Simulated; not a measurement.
**A sheet of WTe2 under strain**

A free-standing layer, 3 atoms in a cell of 3.510 × 3.510 Å at 120° (1H type), 3.65 Å between its outer nuclei, built from a prototype, its stability not tested in these runs. The program: PBE+D3(BJ), PAW, 420 eV, 12×12×1 mesh. It is strained by x per cent equally along both axes, atoms relaxed; y is the tensile stress along x per length. The small cell can't ripple, as a free sheet would under compression.

| x (%) | y (N/m) |
| --- | --- |
| -4.0 | -5.25 |
| -2.0 | ? |
| 0.0 | 0.02 |
| 2.0 | 2.03 |
| 4.0 | 3.78 |
| 7.0 | 0.52 |

Fit y = c1 x + c2 x² to the other rows, give the stiffness, and predict the missing row.

Least squares on the rows shown. y = 0.9924 x − 0.1155 x². The stiffness C11 + C12 is 100 c1 = 99 N/m. With a term in x³ added, the coefficient of x becomes 1.404, 42 % more, which shows how far this figure hangs on the form. At x = -2.0 the fit asked for gives -2.45 N/m. The run gave -2.38 N/m, so the fit is 0.07 N/m too low, within the rms miss on the fitted rows (0.89 N/m): the form describes this series only roughly.

In 2 of the 6 runs an atom lies near a switch of its D3 coefficient C6 between reference coordination numbers, so the dispersion energy changes steeply there and can bend the curve. Spin–orbit coupling is left out, which can shift energies with elements as heavy as these.

Wall-clock times with 3 atoms in the input, where recorded: PBE+D3(BJ) cell relaxation, 48 s on 2 threads of Intel Xeon at 2.5 GHz (Skylake/Cascade Lake); PBE+D3(BJ) relaxation (5 runs), 85 s to 2.4 min each on one thread of Arm Neoverse V2. The times give a sense of scale, and aren't a controlled comparison. The hosts were shared, so the times are rough. The program was a development build.
